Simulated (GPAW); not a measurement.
# CuO (P4_2/mmc) in GPAW: notebook

Aim: see how the results for CuO move with the level of theory and the settings. Levels: SCAN, revPBE, BLYP. Tasks: band structure.

Program: GPAW 26.7.0. These are calculated values, not measurements. Logs are shortened: lines on timing, memory, paths and dates and some standing lists are left out, and cuts for length are marked. The log counts tension as positive stress, the text compression.

### 1 The crystal as given

The structure is tetragonal, space group P4_2/mmc (No. 131). Conventional cell: a = 3.422 Å, b = 3.422 Å, c = 4.260 Å, α = 90.00°, β = 90.00°, γ = 90.00°. Around Cu (site symmetry mmm) lie 4 O at 2.02 Å. O (site symmetry -4m2) has 4 Cu at 2.02 Å and 2 O at 2.13 Å as nearest neighbours.

Measurements of this composition are mostly on another form, of space group No. 15.

### 2 Band structure, SCAN

Input file run.py:

```python
from ase import Atoms
from ase.dft.bandgap import bandgap
from ase.io import write
from ase.units import GPa
from gpaw import GPAW, PW

atoms = Atoms(['Cu', 'Cu', 'O', 'O'],
              cell=[[3.42205097, 0.0, 0.0],
                    [0.0, 3.42205097, 0.0],
                    [0.0, 0.0, 4.26046148]],
              scaled_positions=[[0.0, 0.5, 0.0],
                                [0.5, 0.0, 0.5],
                                [0.0, 0.0, 0.25],
                                [0.0, 0.0, 0.75]],
              pbc=True)

calc = GPAW(mode=PW(800),
            xc='MGGA_X_SCAN+MGGA_C_SCAN',
            kpts={'size': (6, 6, 5), 'gamma': True},
            occupations={'name': 'fermi-dirac', 'width': 0.05},
            nbands=33,
            convergence={'density': 1e-05, 'energy': 1e-05},
            maxiter=150,
            txt='gpaw.txt')
atoms.calc = calc
energy = atoms.get_potential_energy()
forces = atoms.get_forces()
stress = atoms.get_stress()
calc.write('gs.gpw')
write('result.traj', atoms)
print(f'Energy: {energy:.6f} eV')
print('Forces (eV/A):')
print(forces.round(4))
print('Stress (GPa):', (stress / GPa).round(3))
print('Fermi level:', round(calc.get_fermi_level(), 4), 'eV')
print(f'Gap: {bandgap(calc)[0]:.4f} eV, direct: {bandgap(calc, direct=True)[0]:.4f} eV')

path = atoms.cell.bandpath('GXMGZRAZ,XR,MA', npoints=80, eps=1e-4)
bs_calc = calc.fixed_density(kpts=path, symmetry='off', nbands=47,
                             convergence={'bands': 'CBM+6.0', 'eigenstates': 1e-6}, txt='bands.txt')
bs = bs_calc.band_structure()
bs.write('bs.json')
print(f'Gap on the path: {bandgap(bs_calc)[0]:.4f} eV')
```

Potentials or basis: GPAW PAW data sets (gpaw-data 1.2.1), pw.

The run is started by

```bash
OMP_NUM_THREADS=1 python run.py
```

gpaw.txt:

```text
__  _  _
 | _ |_)|_||  |
 |__||  | ||/\| - 26.7.0

Input parameters:
  mode=PW(ecut=800.0),
  convergence={'density': 1e-05, 'energy': 1e-05},
  kpts=MonkhorstPack(size=(6, 6, 5), gamma=True),
  maxiter=150,
  nbands=33,
  occupations=Occupations(name='fermi-dirac', width=0.05),
  xc=XC(name='MGGA_X_SCAN+MGGA_C_SCAN')

Diagonalizing LCAO Hamiltonian
Converting LCAO to pw mode
   .-------.
  /|       |
 * |       |
 O |       |
 | |       |
 | .-Cu----.
 OCu      /
 *-------*

Atoms  # Å, Bohr magnetons
|   | symbol |        x |        y |        z |    initial magnetic moments |
|---|--------|----------|----------|----------|-----------------------------|
| 0 |     Cu | 0.000000 | 1.711025 | 0.000000 | ( 0.0000,  0.0000,  0.0000) |
| 1 |     Cu | 1.711025 | 0.000000 | 2.130231 | ( 0.0000,  0.0000,  0.0000) |
| 2 |      O | 0.000000 | 0.000000 | 1.065115 | ( 0.0000,  0.0000,  0.0000) |
| 3 |      O | 0.000000 | 0.000000 | 3.195346 | ( 0.0000,  0.0000,  0.0000) |

Unit cell  # Å
| periodic |        x |        y |        z |  lengths |    angles |
|----------|----------|----------|----------|----------|-----------|
|      yes | 3.422051 | 0.000000 | 0.000000 | 3.422051 | 90.000000 |
|      yes | 0.000000 | 3.422051 | 0.000000 | 3.422051 | 90.000000 |
|      yes | 0.000000 | 0.000000 | 4.260461 | 4.260461 | 90.000000 |

Number of symmetries: 8
Symmetry operations  # r_c * U_cc + t_c -> r_c
|   | kind |            matrix            |
|---|------|------------------------------|
| 0 |  E   |  1, 0, 0,  0, 1, 0,  0, 0, 1 |
| 1 |  σ   |  1, 0, 0,  0, 1, 0,  0, 0,-1 |
| 2 |  σ   |  1, 0, 0,  0,-1, 0,  0, 0, 1 |
| 3 |  C2  |  1, 0, 0,  0,-1, 0,  0, 0,-1 |
| 4 |  σ   | -1, 0, 0,  0, 1, 0,  0, 0, 1 |
| 5 |  C2  | -1, 0, 0,  0, 1, 0,  0, 0,-1 |
| 6 |  C2  | -1, 0, 0,  0,-1, 0,  0, 0, 1 |
| 7 |  i   | -1, 0, 0,  0,-1, 0,  0, 0,-1 |

BZ-sampling:
  Number of BZ points: 180
  Number of IBZ points: 48

  Monkhorst-Pack size: [6, 6, 5]
  Monkhorst-Pack shift: [0.08333333333333333, 0.08333333333333333, 0.0]

K-points  # in reciprocal-cell coordinates
|     |                                coordinates |     weight |
|-----|--------------------------------------------|------------|
|   0 | (  0.00000000,   0.00000000,   0.00000000) | 0.00555556 |
|   1 | (  0.00000000,   0.00000000,   0.20000000) | 0.01111111 |
|   2 | (  0.00000000,   0.00000000,   0.40000000) | 0.01111111 |
|   3 | (  0.00000000,   0.16666667,   0.00000000) | 0.01111111 |
|   4 | (  0.00000000,   0.16666667,   0.20000000) | 0.02222222 |
|   5 | (  0.00000000,   0.16666667,   0.40000000) | 0.02222222 |
|   6 | (  0.00000000,   0.33333333,   0.00000000) | 0.01111111 |
|   7 | (  0.00000000,   0.33333333,   0.20000000) | 0.02222222 |
|   8 | (  0.00000000,   0.33333333,   0.40000000) | 0.02222222 |
|   9 | (  0.00000000,   0.50000000,   0.00000000) | 0.00555556 |
| ... |                                            |            |
|  47 | (  0.50000000,   0.50000000,   0.40000000) | 0.01111111 |

Plane wave coefficients: 2584
Cutoff: 800.0 eV

Spin-components: 1 (collinear spins)
Bands:           33
Projectors:      22
Spin-degeneracy: 2
Datatype:        complex128

Parallelization:
  kpt:    1
  domain: 1
  band:   1

Density:
  Valence electrons: 34.0
  Components: 1
  Grid points: [24 24 28]
  Charge: 0.0  # |e|

Potential:
  Grid points: [24 24 28]

species:
  Cu:
    name:    Copper
    Z:       29.0
    valence: 11
    core:    18
    charge:  0.0  # [|e|]
    compensation charges:
      type: gauss
      rc: 0.33  # [Å]
      lmax: 2
    cutoffs:
      filter: 2.06  # [Å]
      core: 2.43  # [Å]
    projectors
    | kind |    occ | energy [eV] | rcut [Å] |
    |------|--------|-------------|----------|
    |   4s |  1.000 |      -4.609 |    1.164 |
    |   4p |  0.000 |      -0.698 |    1.164 |
    |   3d | 10.000 |      -5.039 |    1.058 |
    |    s |        |      22.603 |    1.164 |
    |    p |        |      26.513 |    1.164 |
    |    d |        |      22.172 |    1.058 |

    Using partial waves for Cu as LCAO basis

  O:
    name:    Oxygen
    Z:       8.0
    valence: 6
    core:    2
    charge:  0.0  # [|e|]
    compensation charges:
      type: gauss
      rc: 0.21  # [Å]
      lmax: 2
    cutoffs:
      filter: 1.17  # [Å]
      core: 0.83  # [Å]
    projectors
    | kind |    occ | energy [eV] | rcut [Å] |
    |------|--------|-------------|----------|
    |   2s |  2.000 |     -23.961 |    0.688 |
    |   2p |  4.000 |      -9.029 |    0.598 |
    |    s |        |       3.251 |    0.688 |
    |    p |        |      18.182 |    0.598 |
    |    d |        |       0.000 |    0.619 |

    Using partial waves for O as LCAO basis

Reference energy: -94124.608285  # eV

eigensolver:
  PPCG
  Converge bands: occupied
  niter=2

density mixing:
  MSR1-Mixer
  Pratt-step length: 0.05
  Maximum mixing coefficient: 0.75
  Old densities: 10
  SVD Regularization: 0.005
  Good broyden scale: 1.0
  Trust region scale: 1.0
  Backstep threshold: 4.0
  History deletion threshold: 6.0
  Fourier metric: weight=20.0, sigma=0.015

occupation numbers:
  Fermi-Dirac:
    width: 0.0500  # eV

poisson solver:
  ecut: 6400.0  # eV

xc functional:
  name: MGGA_X_SCAN+MGGA_C_SCAN with 2 nearest neighbor stencil

convergence criteria:
- Maximum integral of absolute [dens]ity change: 1e-05 electrons / valence electron
- Maximum [total energy] change in last 3 cyles: 1e-05 eV / valence electron
- Maximum integral of absolute [eigenst]ate change: 4e-08 eV^2 / valence electron
maximum number of iterations: 150

SCF iterations
|iter     | |      energy | eigst |  dens |
|---------|-|-------------|-------|-------|
|iter:   1| |  -55.592273 | +0.15 |       |
|iter:   2| |  -44.457248 | -0.99 | -0.84 |
|iter:   3| |  -41.911222 | -1.32 | -0.96 |
|iter:   4| |  -42.169930 | -2.34 | -1.54 |
|iter:   5| |  -42.188222 | -2.73 | -1.60 |
|iter:   6| |  -42.190922 | -3.03 | -1.95 |
|iter:   7| |  -42.191275 | -4.24 | -2.47 |
|iter:   8| |  -42.190287 | -4.80 | -2.58 |
|iter:   9| |  -42.190059 | -4.85 | -2.79 |
|iter:  10| |  -42.190055c| -6.10 | -3.69 |
|iter:  11| |  -42.190056c| -7.23 | -4.03 |
|iter:  12| |  -42.190055c| -8.25c| -4.54 |
|iter:  13| |  -42.190056c| -8.13c| -5.31c|

Converged in 13 steps
Energy contributions relative to reference atoms: (reference = -94124.608285)

Energy contributions:
  Kinetic:           9.043889
  Coulomb:         -13.761365
  Zero:              0.447329
  External:          0.000000
  Xc:              -37.911350
  Entropy:          -0.017117
  Spinorbit:         0.000000
  ----------------------------
  Free energy:     -42.198614
  Extrapolated:    -42.190056

dipole moment: (-26.631449, -26.631450, -9.132312)  # |e|*Ang

Fermi level: 4.432
Eigenvalues  # (at kpt = [0.000, 0.000, 0.000])
| band index |      eig [eV] | occ [0-2] |
|------------|---------------|-----------|
|          0 |       -16.832 |     2.000 |
|        ... |               |           |
|          7 |         0.728 |     2.000 |
|          8 |         1.537 |     2.000 |
|          9 |         1.748 |     2.000 |
|         10 |         1.899 |     2.000 |
|         11 |         2.046 |     2.000 |
|         12 |         2.046 |     2.000 |
[... 8 lines left out ...]
|         21 |        14.322 |     0.000 |
|         22 |        16.125 |     0.000 |
|        ... |               |           |
|         32 |        28.915 |     0.000 |

No gap
No difference between direct/indirect transitions

Forces  # eV/Ang
|        x |       y |        z |
|----------|---------|----------|
| -0.00000 | 0.00000 |  0.00000 |  # Cu   0
| -0.00000 | 0.00000 |  0.00000 |  # Cu   1
|  0.00000 | 0.00000 | -0.00000 |  # O    2
|  0.00000 | 0.00000 |  0.00000 |  # O    3

Stress tensor  # eV/Ang^3
|        x |        y |         z |
|----------|----------|-----------|
| 0.127089 | 0.000000 |  0.000000 |
| 0.000000 | 0.127089 |  0.000000 |
| 0.000000 | 0.000000 | -0.112778 |

# Writing to gs.gpw (mode='')
```

Wall time 10 min (1 thread of Intel Xeon Platinum 8259CL at 2.50GHz (Skylake/Cascade Lake), shared host); peak memory 0.58 GiB.

What came out:

| Item | Value |
| --- | --- |
| Free energy | -42.1986 eV |
| Pressure | -7.6 GPa |
| Band gap along the path | none (metal or under the smearing width) |

Stress tensor (GPa, compression positive):
```
-20.36   0.00   0.00
  0.00 -20.36   0.00
  0.00   0.00  18.07
```

Levels at the corners of the path, in eV from the Fermi level:
| point | band 14 | band 15 | band 16 | band 17 | band 18 | band 19 | band 20 | band 21 |
| --- | --- | --- | --- | --- | --- | --- | --- | --- |
| Γ | -2.37 | -1.40 | 0.45 | 0.65 | 0.72 | 0.72 | 6.49 | 7.60 |
| X | -1.94 | -1.87 | -1.83 | 0.62 | 1.00 | 4.04 | 4.38 | 6.81 |
| M | -2.23 | -1.74 | -1.59 | -1.59 | 1.02 | 1.39 | 8.36 | 8.36 |
| Γ | -2.37 | -1.40 | 0.45 | 0.65 | 0.72 | 0.72 | 6.49 | 7.60 |
| Z | -2.04 | -1.77 | -1.77 | 0.04 | 0.04 | 2.46 | 2.46 | 10.18 |
| R | -2.30 | -1.90 | -1.88 | -0.75 | 0.48 | 4.15 | 5.47 | 6.29 |
| A | -1.85 | -1.73 | -1.73 | -1.10 | -1.10 | 3.77 | 3.77 | 8.83 |
| Z | -2.04 | -1.77 | -1.77 | 0.04 | 0.04 | 2.46 | 2.46 | 10.18 |
| X | -1.94 | -1.87 | -1.83 | 0.62 | 1.00 | 4.04 | 4.38 | 6.81 |
| R | -2.30 | -1.90 | -1.88 | -0.75 | 0.48 | 4.15 | 5.47 | 6.29 |
| M | -2.23 | -1.74 | -1.59 | -1.59 | 1.02 | 1.39 | 8.36 | 8.36 |
| A | -1.85 | -1.73 | -1.73 | -1.10 | -1.10 | 3.77 | 3.77 | 8.83 |

Caveat: with this Cu data set, volumes or pressures lay over 1.5 % or 2 GPa off other programs in two to four cells of ten; the PAW data sets were made with another functional, which shifts forces and pressure a little; the run has no spin polarisation; semilocal functionals often make such compounds metallic where correlation or magnetic order opens a gap, which also shifts bond lengths.

### 3 Band structure, revPBE

run.py, as its differences from that of step 2:

```diff
@@ -17,3 +17,3 @@
 calc = GPAW(mode=PW(800),
-            xc='MGGA_X_SCAN+MGGA_C_SCAN',
+            xc='revPBE',
             kpts={'size': (6, 6, 5), 'gamma': True},
```

Potentials or basis: the program's PAW data sets (release 1.2.1) made for this functional, pw.

The run is started by

```bash
OMP_NUM_THREADS=1 python run.py
```

gpaw.txt:

```text
__  _  _
 | _ |_)|_||  |
 |__||  | ||/\| - 26.7.0

Input parameters:
  mode=PW(ecut=800.0),
  convergence={'density': 1e-05, 'energy': 1e-05},
  kpts=MonkhorstPack(size=(6, 6, 5), gamma=True),
  maxiter=150,
  nbands=33,
  occupations=Occupations(name='fermi-dirac', width=0.05),
  xc=XC(name='revPBE')

Diagonalizing LCAO Hamiltonian
Converting LCAO to pw mode
   .-------.
  /|       |
 * |       |
 O |       |
 | |       |
 | .-Cu----.
 OCu      /
 *-------*

Atoms  # Å, Bohr magnetons
|   | symbol |        x |        y |        z |    initial magnetic moments |
|---|--------|----------|----------|----------|-----------------------------|
| 0 |     Cu | 0.000000 | 1.711025 | 0.000000 | ( 0.0000,  0.0000,  0.0000) |
| 1 |     Cu | 1.711025 | 0.000000 | 2.130231 | ( 0.0000,  0.0000,  0.0000) |
| 2 |      O | 0.000000 | 0.000000 | 1.065115 | ( 0.0000,  0.0000,  0.0000) |
| 3 |      O | 0.000000 | 0.000000 | 3.195346 | ( 0.0000,  0.0000,  0.0000) |

Unit cell  # Å
[... 167 lines left out ...]
Energy contributions relative to reference atoms: (reference = -94135.999555)

Energy contributions:
  Kinetic:          -3.063124
  Coulomb:          -3.473251
  Zero:              0.600476
  External:          0.000000
  Xc:              -11.213833
  Entropy:          -0.018192
  Spinorbit:         0.000000
  ----------------------------
  Free energy:     -17.167924
  Extrapolated:    -17.158828

dipole moment: (-26.658941, -26.658942, -9.164349)  # |e|*Ang

Fermi level: 4.775
Eigenvalues  # (at kpt = [0.000, 0.000, 0.000])
| band index |      eig [eV] | occ [0-2] |
|------------|---------------|-----------|
|          0 |       -15.319 |     2.000 |
|        ... |               |           |
|          7 |         1.196 |     2.000 |
|          8 |         2.035 |     2.000 |
|          9 |         2.293 |     2.000 |
|         10 |         2.466 |     2.000 |
|         11 |         2.572 |     2.000 |
|         12 |         2.572 |     2.000 |
[... 8 lines left out ...]
|         21 |        14.542 |     0.000 |
|         22 |        16.081 |     0.000 |
|        ... |               |           |
|         32 |        28.310 |     0.000 |

No gap
No difference between direct/indirect transitions

Forces  # eV/Ang
|        x |       y |        z |
|----------|---------|----------|
| -0.00000 | 0.00000 |  0.00000 |  # Cu   0
|  0.00000 | 0.00000 |  0.00000 |  # Cu   1
|  0.00000 | 0.00000 | -0.00002 |  # O    2
|  0.00000 | 0.00000 |  0.00002 |  # O    3

Stress tensor  # eV/Ang^3
|        x |        y |         z |
|----------|----------|-----------|
| 0.063260 | 0.000000 |  0.000000 |
| 0.000000 | 0.063261 |  0.000000 |
| 0.000000 | 0.000000 | -0.159570 |

# Writing to gs.gpw (mode='')
```

It took 3.4 min on 1 thread of Intel Xeon Platinum 8259CL at 2.50GHz (Skylake/Cascade Lake), shared host; peak memory 0.49 GiB.

What came out:

```
Free energy             : -17.1679 eV
Pressure                : 1.8 GPa
Band gap along the path : none (metal or under the smearing width)
```

Stress tensor (GPa, compression positive):
```
-10.14   0.00   0.00
  0.00 -10.14   0.00
  0.00   0.00  25.57
```

Levels at the corners of the path, in eV from the Fermi level:
```tsv
point	band 14	band 15	band 16	band 17	band 18	band 19	band 20	band 21
Γ	-2.17	-1.20	0.44	0.57	0.70	0.70	6.20	7.29
X	-1.75	-1.68	-1.68	0.60	0.96	3.87	4.19	6.59
M	-2.03	-1.74	-1.44	-1.44	0.90	1.33	7.97	7.97
Γ	-2.17	-1.20	0.44	0.57	0.70	0.70	6.20	7.29
Z	-1.86	-1.60	-1.60	0.01	0.01	2.32	2.32	9.89
R	-2.09	-1.80	-1.73	-0.70	0.48	3.98	5.22	6.00
A	-1.73	-1.54	-1.54	-1.11	-1.11	3.63	3.63	8.41
Z	-1.86	-1.60	-1.60	0.01	0.01	2.32	2.32	9.89
X	-1.75	-1.68	-1.68	0.60	0.96	3.87	4.19	6.59
R	-2.09	-1.80	-1.73	-0.70	0.48	3.98	5.22	6.00
M	-2.03	-1.74	-1.44	-1.44	0.90	1.33	7.97	7.97
A	-1.73	-1.54	-1.54	-1.11	-1.11	3.63	3.63	8.41
```

Caveat: with this Cu data set, volumes or pressures lay over 1.5 % or 2 GPa off other programs in two to four cells of ten; the run has no spin polarisation; semilocal functionals often make such compounds metallic where correlation or magnetic order opens a gap, which also shifts bond lengths.

### 4 Band structure, BLYP

run.py, as its differences from that of step 3:

```diff
@@ -4,3 +4,5 @@
 from ase.units import GPa
-from gpaw import GPAW, PW
+from gpaw import GPAW, PW, setup_paths
+
+setup_paths.insert(0, '.')
 
@@ -17,3 +19,3 @@
 calc = GPAW(mode=PW(800),
-            xc='revPBE',
+            xc='BLYP',
             kpts={'size': (6, 6, 5), 'gamma': True},
@@ -22,2 +24,3 @@
             convergence={'density': 1e-05, 'energy': 1e-05},
+            eigensolver='davidson',
             maxiter=150,
```

Potentials or basis: PAW data sets generated in the run's folder for this functional, pw.

The run is started by

```bash
gpaw-setup -f BLYP Cu O
OMP_NUM_THREADS=1 python run.py
```

It took 3.7 min on 1 thread of Intel Xeon Platinum 8259CL at 2.50GHz (Skylake/Cascade Lake), shared host; peak memory 0.48 GiB.

The run converged. Its results:

| Item | Value |
| --- | --- |
| Free energy | -17.1696 eV |
| Pressure | 2.1 GPa |
| Band gap along the path | none (metal or under the smearing width) |

Stress tensor (GPa, compression positive):
```
-10.34   0.00   0.00
  0.00 -10.34   0.00
  0.00   0.00  27.07
```

Levels at the corners of the path, in eV from the Fermi level:
| point | band 13 | band 14 | band 15 | band 16 | band 17 | band 18 | band 19 | band 20 | band 21 |
| --- | --- | --- | --- | --- | --- | --- | --- | --- | --- |
| Γ | -2.24 | -2.21 | -1.25 | 0.43 | 0.63 | 0.69 | 0.69 | 6.33 | 7.09 |
| X | -2.30 | -1.78 | -1.72 | -1.71 | 0.59 | 0.95 | 3.95 | 4.19 | 6.58 |
| M | -2.21 | -2.07 | -1.75 | -1.48 | -1.48 | 1.04 | 1.31 | 7.84 | 7.84 |
| Γ | -2.24 | -2.21 | -1.25 | 0.43 | 0.63 | 0.69 | 0.69 | 6.33 | 7.09 |
| Z | -1.88 | -1.88 | -1.62 | -1.62 | 0.01 | 0.01 | 2.38 | 2.38 | 9.85 |
| R | -2.30 | -2.13 | -1.83 | -1.77 | -0.71 | 0.47 | 4.10 | 5.24 | 5.86 |
| A | -1.77 | -1.77 | -1.57 | -1.57 | -1.10 | -1.10 | 3.74 | 3.74 | 8.23 |
| Z | -1.88 | -1.88 | -1.62 | -1.62 | 0.01 | 0.01 | 2.38 | 2.38 | 9.85 |
| X | -2.30 | -1.78 | -1.72 | -1.71 | 0.59 | 0.95 | 3.95 | 4.19 | 6.58 |
| R | -2.30 | -2.13 | -1.83 | -1.77 | -0.71 | 0.47 | 4.10 | 5.24 | 5.86 |
| M | -2.21 | -2.07 | -1.75 | -1.48 | -1.48 | 1.04 | 1.31 | 7.84 | 7.84 |
| A | -1.77 | -1.77 | -1.57 | -1.57 | -1.10 | -1.10 | 3.74 | 3.74 | 8.23 |

Caveat: with this Cu data set, volumes or pressures lay over 1.5 % or 2 GPa off other programs in two to four cells of ten; the run has no spin polarisation; semilocal functionals often make such compounds metallic where correlation or magnetic order opens a gap, which also shifts bond lengths.

### 5 Summary

| level | potentials or basis | eigensolver | pressure (GPa) |
| --- | --- | --- | --- |
| SCAN | GPAW PAW data sets (gpaw-data 1.2.1), pw | - | -7.6 |
| revPBE | the program's PAW data sets (release 1.2.1) made for this functional, pw | - | 1.8 |
| BLYP | PAW data sets generated in the run's folder for this functional, pw | davidson | 2.1 |

Alike in all rows: task band structure; no spin polarisation; cell as given; k mesh 6 × 6 × 5; cutoff (eV) 800; smearing fermi-dirac 0.05 eV.

Caveats: with this Cu data set, volumes or pressures lay over 1.5 % or 2 GPa off other programs in two to four cells of ten; the run has no spin polarisation; semilocal functionals often make such compounds metallic where correlation or magnetic order opens a gap, which also shifts bond lengths; the PAW data sets were made with another functional, which shifts forces and pressure a little (some runs).

Total energies depend on the potentials used, so only differences within one code and one set of settings carry meaning.
